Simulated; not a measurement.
Cu Kα1 powder pattern (kinematic, no thermal factors).
```csv
2θ (°),relative intensity
15.00,56
15.35,75
15.53,62
26.24,74
26.55,67
26.75,85
26.96,100
27.06,74
27.16,73
30.27,25
30.99,35
31.34,26
34.51,6
34.76,7
35.24,8
37.75,58
38.34,54
38.64,36
40.41,1
40.77,1
44.92,3
46.11,16
46.49,5
46.81,10
46.87,4
47.24,6
47.37,23
47.62,12
47.75,25
47.80,1
47.81,8
47.81,10
47.99,13
51.66,12
52.70,14
52.94,7
53.23,7
55.13,4
55.57,3
55.80,5
56.10,2
56.49,2
56.98,2
57.80,1
58.12,3
58.55,2
59.01,11
59.66,2
60.92,8
61.00,2
61.83,2
62.00,2
62.26,5
62.31,7
62.72,6
62.92,3
63.08,5
63.24,2
63.34,4
64.58,2
65.40,3
66.34,1
67.68,2
69.13,3
69.46,4
69.94,2
70.25,3
70.98,2
72.14,1
72.27,2
72.52,3
72.78,3
73.37,3
73.39,2
73.82,1
73.86,5
74.34,3
74.51,2
74.58,9
74.64,6
74.92,3
75.35,6
76.06,2
76.10,6
76.25,6
76.53,6
76.61,4
76.71,8
76.85,4
78.06,1
78.13,1
78.43,4
78.62,1
79.11,2
80.24,2
80.36,1
80.63,3
81.50,7
82.11,11
82.86,4
83.80,7
83.99,5
84.23,5
84.64,5
84.96,6
85.10,3
87.08,2
87.38,1
87.91,1
88.31,2
88.47,1
88.73,2
89.15,1
89.28,1
89.96,1
```

The pattern is computed from a structure relaxed with DFT PBE, scalar-relativistic, plane waves, PAW. No spin polarisation. Its elements are Be, H.

Question: Give the structure.

Answer: BeH$_{2}$.
Space group P2_1 (No. 4). a = 6.563 Å, b = 4.033 Å, c = 6.714 Å, α = 90.00°, β = 118.50°, γ = 90.00°
```
atom  site  symmetry       x       y       z
  Be    2a         1  0.4994  0.6701  0.8856
  Be    2a         1  0.8927  0.9557  0.5045
  Be    2a         1  0.1084  0.3780  0.1150
   H    2a         1  0.6598  0.7675  0.8093
   H    2a         1  0.6113  0.4432  0.0696
   H    2a         1  0.3277  0.5070  0.6887
   H    2a         1  0.8786  0.0675  0.6989
   H    2a         1  0.9148  0.6019  0.5060
   H    2a         1  0.9497  0.1088  0.0656
```

A pattern alone doesn't exclude other cells with like lines; this is the one computed.

It was reached by relaxing an invented guess, and it needn't be the stable form of this composition.

Wall time of the runs with 18 atoms in the input, where recorded: PBE cell relaxation, 64 s; PBE single point, 3 min. They ran on one thread of Arm Neoverse V1. Launch command: `dft run input.yaml --threads 1 --pin off --max-ram 2560MiB --backend cpu --events-out ev --progress --plain --runs-dir out`. The times give a sense of scale, and aren't a controlled comparison. The hosts were shared, so the times are rough. The program was a development build.
